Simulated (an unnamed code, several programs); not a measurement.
In2PN as one 8-atom ordering (I-42d) on the zincblende lattice, relaxed with r2SCAN in the unnamed code (plane waves, PAW): space group I-42d (No. 122), tetragonal; conventional cell a = 5.474 Å, c = 10.710 Å, 20.06 Å³ an atom. N has 4 In at 2.19 Å; In has 2 N at 2.19 Å and 2 P at 2.54 Å; P has 4 In at 2.54 Å. The cell was then scaled with its shape and fractional coordinates held, which makes it stiffer than a relaxed compression. The calculation is spin-unpolarised, and the structure need not be a phase that has been made.

```csv
V (Å³/atom),E (meV/atom)
18.853,24.45
19.455,5.76
20.057,0.00
21.260,19.52
```

Task: Pass a cubic E = c₀ + c₁u + c₂u² + c₃u³, with u = V − 19.906 Å³, through these points.

Result: c₀ = 0.34, c₁ = -4.582, c₂ = 15.844, c₃ = -1.4744 (meV and Å³).

Task: Where is the minimum, and what bulk modulus follows?

Result: dE/du = 0 at u = +0.148, so V₀ = 20.05 Å³. B = V₀ d²E/dV² = 20.05 × (2c₂ + 6c₃u) = 20.05 × 30.383 = 609 meV/Å³, and 1 meV/Å³ is 0.16022 GPa: 98 GPa. A third-order Birch-Murnaghan fit to all five points gives 20.06 Å³ and 97 GPa.

Task: Predict the energy and the pressure at the withheld volume, 20.658 Å³.

Result: With u = +0.752: E ≈ 5.23 meV and P = −dE/dV ≈ -2.68 GPa. The run gives 5.17 meV and, from its stress, -2.67 GPa.

Run times: 5 of the runs behind this (r2SCAN single point; inputs of 8 atoms) took 23 to 25 s of wall time each (median 24 s), on 2 threads of Arm Neoverse V1. Launch command: `dft run input.yaml --threads 2 --pin off --max-ram 3686MiB --backend cpu --events-out ev --progress --plain --runs-dir out`. The hosts were shared, so the times are rough. The unnamed code was a development build.
